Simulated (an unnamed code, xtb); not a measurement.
**Redistribution: C2H3F3 + C4H10O → C2H3F3O + C4H10**

Species: C2H3F3 (1,1,1-trifluoroethane) `CC(F)(F)F`, singlet; C4H10O (tert-butanol) `CC(C)(C)O`, singlet; C2H3F3O (2,2,2-trifluoroethanol) `OCC(F)(F)F`, singlet; C4H10 (isobutane) `CC(C)C`, singlet. The partners trade H for OH; both sit on C, so the bond types are kept.

Shapes, held fixed at every level: PBE0-D4/def2-TZVP. Flexible molecules stand in one conformer, not always the lowest. Programs: unnamed code, xtb 6.7.1, xtb 6.7.1 later snapshot. Electronic energies: no zero-point or thermal term.

```json
{"level": "GFN0-xTB", "kind": "semi-empirical", "ΔE (kJ/mol)": "+48.4", "less CCSD(T)/CBS estimate": "+8.0", "core time (sum over the molecules)": "–"}
{"level": "HF/def2-TZVPP", "kind": "Hartree–Fock", "ΔE (kJ/mol)": "+32.0", "less CCSD(T)/CBS estimate": "-8.4", "core time (sum over the molecules)": "–"}
{"level": "r2SCAN-D4/def2-TZVPP", "kind": "meta-GGA", "ΔE (kJ/mol)": "+40.3", "less CCSD(T)/CBS estimate": "-0.1", "core time (sum over the molecules)": "48 s"}
{"level": "B3LYP-D4/def2-TZVPP", "kind": "global hybrid", "ΔE (kJ/mol)": "+36.0", "less CCSD(T)/CBS estimate": "-4.4", "core time (sum over the molecules)": "54 s"}
{"level": "PBE0-D4/def2-TZVPP", "kind": "global hybrid", "ΔE (kJ/mol)": "+35.5", "less CCSD(T)/CBS estimate": "-4.9", "core time (sum over the molecules)": "35 s"}
{"level": "r2SCAN0-D4/def2-TZVPP", "kind": "global hybrid", "ΔE (kJ/mol)": "+39.1", "less CCSD(T)/CBS estimate": "-1.3", "core time (sum over the molecules)": "55 s"}
{"level": "wB97X-V/def2-TZVPP", "kind": "range-separated hybrid", "ΔE (kJ/mol)": "+37.7", "less CCSD(T)/CBS estimate": "-2.7", "core time (sum over the molecules)": "76 s"}
{"level": "MP2/def2-SVP", "kind": "perturbation theory", "ΔE (kJ/mol)": "+38.7", "less CCSD(T)/CBS estimate": "-1.7", "core time (sum over the molecules)": "–"}
{"level": "CCSD(T)/CBS estimate", "kind": "coupled cluster or CI", "ΔE (kJ/mol)": "+40.4", "less CCSD(T)/CBS estimate": "0.0", "core time (sum over the molecules)": "8.7 min"}
```

The highest level, CCSD(T)/CBS estimate, gives ΔE = +40.4 kJ/mol; the levels span +32.0 to +48.4. The column of differences is taken from that level and isn't an error. No measured value is set beside it here. The CBS estimate extrapolates MP2 from def2-TZVPP and def2-QZVPP and adds CCSD(T) − MP2 in the triple-zeta set, cores frozen. Core time is wall time times threads, on shared x86 and Arm servers, and rough.

Run times: wall time, on various AMD EPYC, Arm Neoverse and Intel Xeon processors (where recorded): r2SCAN-D4/def2-TZVPP single point in the unnamed code (4 runs, 8 to 15 atoms), 1.2 to 7.5 s each on 2 to 4 threads; CCSD(T)/def2-SVP single point in the unnamed code (4 runs, 8 to 15 atoms), 2 to 12 s each on 2 to 4 threads; PBE0-D4/def2-TZVP vibrational analysis in the unnamed code (3 runs, 8 to 14 atoms), 39 to 83 s each on 2 to 4 threads. The times give a sense of scale, and aren't a controlled comparison. Some hosts were shared, and the unnamed code was a development build.
